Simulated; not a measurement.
Computed with an electronic-structure code, DFT PBE, scalar-relativistic, plane waves, PAW. Cutoff 420 eV, Γ-centred meshes of about 0.25 Å⁻¹ or finer for metals and 0.3 Å⁻¹ for insulators (2π included), Gaussian smearing. No spin polarisation.

These are static total energies at zero pressure.

Two relaxed structures of Nb3Sn2S2:

A.

```
Nb Sn S
1.0
     2.94098    1.69798    4.90925
    -2.94098    1.69798    4.90925
     0.00000   -3.39595    4.90925
Nb Sn S
3 2 2
Direct
  0.50000 0.00000 0.00000
  0.00000 0.00000 0.50000
  0.00000 0.50000 0.00000
  0.50000 0.50000 0.50000
  0.00000 0.00000 0.00000
  0.71130 0.71130 0.71130
  0.28870 0.28870 0.28870
```

B.

```
Nb Sn S
1.0
     3.20470    0.00000    0.00000
    -1.60235    2.77535    0.00000
     0.00000    0.00000   15.99455
Nb Sn S
3 2 2
Direct
  0.66667 0.33333 0.29771
  0.33333 0.66667 0.70229
  0.00000 0.00000 0.00000
  0.33333 0.66667 0.14824
  0.66667 0.33333 0.85176
  0.33333 0.66667 0.39667
  0.66667 0.33333 0.60333
```

Task: Which is lower in energy, and by how much?

Result: A is lower, by 40 meV/atom. A has space group R-3m (No. 166), 21.0 Å³/atom and no gap on its mesh; B has space group P-3m1 (No. 164), 20.3 Å³/atom and no gap. Counting Nb or Sn atoms around S (for each partner element, those within 1.25 times its shortest distance or 1.15 times the sum of covalent radii, where it is the nearest in units of that sum or under 1.3; a plus sign parts groups by distance over the sum of covalent radii), A has S 3+7 and B has S 3. Both come from trial cells of a structure search, whose lowest cell (Cmmm, 20.9 Å³/atom) lies 39 meV/atom below the lower of the two.

In R-3m, P-3m1 an odd number of electrons in the primitive cell allows no gap without spin; a larger cell or a magnetic state could open one. A magnetic state wasn't ruled out in cells without spin, among them P-3m1. With atoms moved at random, B came back. A had no clear such test and can be a saddle point. Some types were kept out of the candidates beforehand, so the set may lack a known form.

Time and hardware: 3 of the runs behind this (PBE cell relaxation; inputs of 7 atoms) took 72 s to 8.7 min of wall time each, on one thread of AMD EPYC 7R43 (Zen 3). Launch command: `dft run input.yaml --threads 1 --pin off --max-ram 2560MiB --backend cpu --events-out ev --progress --plain --runs-dir out`. The hosts were shared, so the times are rough. The program was a development build.
